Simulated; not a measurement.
## Step by step: CdTe, relaxation of cell and atoms

Computed with DFT, PBE, PAW with the program's default frozen-core files, scalar-relativistic.

Command: `dft run input.yaml --threads 1 --pin off --max-ram 3072MiB --backend cpu --events-out ev --progress --plain --runs-dir out` The run took about 57 s on 1 thread of a shared machine.

```yaml
crystal:
  lattice:
    - [4.5558582445, 0.0, 0.0]
    - [-2.2779291223, 3.9454889758, 0.0]
    - [0.0, 0.0, 7.4260489385]
  atoms:
    - { symbol: Cd, position: [0.3333333333, 0.6666666667, 0.0] }
    - { symbol: Cd, position: [0.6666666667, 0.3333333333, 0.5] }
    - { symbol: Te, position: [0.3333333333, 0.6666666667, 0.376] }
    - { symbol: Te, position: [0.6666666667, 0.3333333333, 0.876] }
kpoints:
  mp_grid: { grid: [10, 10, 6] }
scf:
  occupations: { method: fermi_dirac, width: 0.05 }
hamiltonian:
  xc: pbe
  pseudopotentials: { kind: paw }
output:
  forces: true
  stress: true
  write_density: true
  write_potential: true
  elf: true
  volumetric_format: npy
relax:
  f_tol: 0.005
  max_steps: 80
  cell: {}
```

Spin–orbit coupling is left out, though it moves levels of the heavy atoms by tenths of an eV or more.

The cell is built from the wurtzite type as a first guess.

The cutoff is 420 eV; energies and pressures of the walk include the program's estimate of the Pulay term.

Each frame lists the cell vectors (Å), then Cartesian positions (Å) and forces (eV/Å). Free energies count from the first step, -30470.5449 eV.

The walk took 5 evaluations in all; steps that aren't listed are left out.

Step 1: E = 0.0 meV, P = 3.55 GPa

```
cell 4.5559 0.0000 0.0000 -2.2779 3.9455 0.0000 0.0000 0.0000 7.4260
Cd    0.0000    2.6303    0.0000     0.000   0.000   0.015
Cd    2.2779    1.3152    3.7130     0.000   0.000   0.015
Te    0.0000    2.6303    2.7922     0.000   0.000  -0.015
Te    2.2779    1.3152    6.5052     0.000   0.000  -0.015
```

Step 2:

```
cell 4.7450 0.0000 0.0000 -2.3725 4.1093 0.0000 0.0000 0.0000 7.7879
Cd    0.0000    2.7395    0.0073
Cd    2.3725    1.3698    3.9012
Te    0.0000    2.7395    2.9210
Te    2.3725    1.3698    6.8149
```

Step 3: E = -116.1 meV, P = -0.23 GPa

```
cell 4.6861 0.0000 0.0000 -2.3431 4.0583 0.0000 0.0000 0.0000 7.6834
Cd    0.0000    2.7055    0.0054     0.000   0.000   0.000
Cd    2.3431    1.3528    3.8471     0.000   0.000   0.000
Te    0.0000    2.7055    2.8835     0.000   0.000   0.000
Te    2.3431    1.3528    6.7252     0.000   0.000   0.000
```

(1) Give the energy and forces of step 2.

(2) How does the relaxation end?

Answers

(1) E = -84.7 meV, P = -1.42 GPa
```
Cd    0.0000    2.7395    0.0073     0.000   0.000  -0.012
Cd    2.3725    1.3698    3.9012     0.000   0.000  -0.012
Te    0.0000    2.7395    2.9210     0.000   0.000   0.012
Te    2.3725    1.3698    6.8149     0.000   0.000   0.012
```

(2) It converges, with a = 4.676 Å, b = 4.676 Å, c = 7.669 Å, α = 90.00°, β = 90.00°, γ = 120.00° (conventional cell, space group P6_3mc). The last solve (on a basis chosen afresh for the final cell, so its energy is not quite comparable) gives E = -119.3 meV, P = -0.03 GPa:
```
cell 4.6758 0.0000 0.0000 -2.3379 4.0494 0.0000 0.0000 0.0000 7.6687
Cd    0.0000    2.6996    0.0057     0.000   0.000   0.000
Cd    2.3379    1.3498    3.8400     0.000   0.000   0.000
Te    0.0000    2.6996    2.8778     0.000   0.000   0.000
Te    2.3379    1.3498    6.7121     0.000   0.000   0.000
```
